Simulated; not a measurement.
## What a trial cell of Fe3P relaxes into

The calculation used DFT PBE, scalar-relativistic, plane waves, PAW. Cutoff 420 eV, Γ-centred k mesh, Gaussian smearing, collinear spin, first started from parallel moments.

Fe3P was placed on the A15 structure type (Pm-3n, No. 223), with P in place of Si, Fe in place of Cr, at a guessed volume.

```yaml
crystal:
  lattice:
    - [4.52392, 0.00000, 0.00000]
    - [0.00000, 4.52392, 0.00000]
    - [0.00000, 0.00000, 4.52392]
  atoms:
    - { symbol: Fe, position: [0.00000, 0.50000, 0.25000] }
    - { symbol: Fe, position: [0.00000, 0.50000, 0.75000] }
    - { symbol: Fe, position: [0.25000, 0.00000, 0.50000] }
    - { symbol: Fe, position: [0.75000, 0.00000, 0.50000] }
    - { symbol: Fe, position: [0.50000, 0.75000, 0.00000] }
    - { symbol: Fe, position: [0.50000, 0.25000, 0.00000] }
    - { symbol: P, position: [0.00000, 0.00000, 0.00000] }
    - { symbol: P, position: [0.50000, 0.50000, 0.50000] }
```

Steps on the 4×4×4 mesh (8 atoms). 4 of 4 steps are shown, and the free energy counts from the last. Trial steps that were taken back and renewals of the plane-wave basis can be among the rows.

| step | ΔF (meV/atom) | V (Å³/atom) | P (GPa) |
| --- | --- | --- | --- |
| 1 | 6.4 | 11.57 | -5.61 |
| 2 | 1.0 | 11.36 | -2.41 |
| 3 | -0.2 | 11.21 | 0.16 |
| 4 | 0.0 | 11.21 | 0.17 |

A final relaxation ran on a 8×8×8 mesh. The relaxed crystal, Pm-3n (No. 223):

```
Fe P
1.0
     4.47577    0.00000    0.00000
     0.00000    4.47577    0.00000
     0.00000    0.00000    4.47577
Fe P
6 2
Direct
  0.00000 0.50000 0.25000
  0.00000 0.50000 0.75000
  0.25000 0.00000 0.50000
  0.75000 0.00000 0.50000
  0.50000 0.75000 0.00000
  0.50000 0.25000 0.00000
  0.00000 0.00000 0.00000
  0.50000 0.50000 0.50000
```

* Volume per atom: 11.21 Å³
* Density: 7.35 g/cm³
* Energy over the elements: -0.21 eV/atom
* Gap on the 8×8×8 mesh: 0 eV (a metal)
* Net moment per atom: 1.67 μB
* Largest site moment: 2.21 μB

Formation energies are uncorrected and refer to the elements' standard structures at the same level.

The final run used a 8×8×8 mesh on its 8-atom cell and 0.10 eV smearing. The k mesh leaves about 4 meV/atom of noise in metals.

Symmetry constrained the relaxation, so the result can be a saddle point.

Cost: 3 runs of about 1.1 core-minutes in all, on Intel Xeon Platinum 8581C (Emerald Rapids) (shared hosts).